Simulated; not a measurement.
**GdTe in the CsCl-type structure**

Method: PBE+U (U_eff = 6 eV on Gd 4f), scalar-relativistic; collinear spin; PAW, 420 eV, 8×8×8 k-mesh, Gaussian smearing of 0.05 eV; PAW files: the program's generated set soft_2.

```xyz
2
Lattice="3.8267 0.0000 0.0000 0.0000 3.8267 0.0000 0.0000 0.0000 3.8267" Properties=species:S:1:pos:R:3 pbc="T T T"
Gd    0.0000    0.0000    0.0000
Te    1.9133    1.9133    1.9133
```

This is a trial structure: such lanthanide and actinide compounds mostly take the rock-salt structure.

Magnetic state: ferromagnetic, site spin moments Gd 7.47; Te -0.06 μB.

Cell and atoms are those of this level's equilibrium.

Path: Γ–X–M–Γ–R–X | R–M, with Γ = (0.000, 0.000, 0.000), X = (0.000, 0.500, 0.000), M = (0.500, 0.500, 0.000), R = (0.500, 0.500, 0.500) in reciprocal vectors of the calculation's cell.

Bands as a text map, energy in eV from the Fermi level (dashes), each leg drawn with the same width, + spin up, o spin down, # both:
```
  2.86 |   +   + +##o  o+ooo         o   o +  oo     
  2.57 |#######o#oo#oooo#ooo##o#ooooooooooooooooooooo
  2.29 |oo#oooooo##ooooooooo#o###ooo#ooooo#o##oooo#oo
  2.00 |o      o    ooooo#o+ o    o  + oo# o ++  oo o
  1.71 |    o+    +++ooo  #+  +  o + ++o       +   oo
  1.43 | +         +++ ++++ +   o o+ +o  +     o+  + 
  1.14 |   o        +++ + +o     +    +##     +  +  +
  0.86 |+            +++ o   + o  +      o        +++
  0.57 |    + ooooo       o      ++   +   oo    o    
  0.29 |  o  o     o    o       +      ++      +     
  0.00 |-o-+o-------o------#o-o--------+---------o---
 -0.29 |  oo          +o    o  +        +         o +
 -0.57 |oo+          #o  +   o           +      +  #o
 -0.86 |       +++++ o #+ + + +           ++       o 
 -1.14 | +   ++     #      +                     +   
 -1.43 |## ++      #+  +#o  ##                    #  
 -1.71 |++##o     #  +   +## +                    +  
 -2.00 | o  +oooo#    +     o o          ooo       ++
 -2.29 | +   +++#           + +         o+#+         
 -2.57 |        +o         o   o        + +      #   
 -2.86 |  o      +         +   +         o           
 -3.14 |  +       #       oo   o       # +           
 -3.43 |           o      ++   +#o      o       #    
 -3.71 |   o       +     o      ++o     +            
 -4.00 |            #o oo+o      #+   #o       o     
 -4.29 |   +         ###+o+            +       + oo##
 -4.57 |    o       o+ +o         #o oo       o o++  
 -4.86 |            +   ++         #o##o    oo##+    
        Γ      X      M      Γ      R      XR       M
```

(1) By these bands, is it a metal or an insulator, and if it has a gap, where are the band edges on this path?

Answer:

(1) A metal: bands cross the Fermi level.

It ran for 11 s on 2 threads of Intel(R) Xeon(R) 6975P-C (Granite Rapids), on a shared host, peak memory 0.57 GiB.

Scalar-relativistic only: spin–orbit splittings of the heavy atoms' levels are missing. The run wasn't fully tested for a lower electronic state. Site moments are of spin, integrated over atomic spheres.
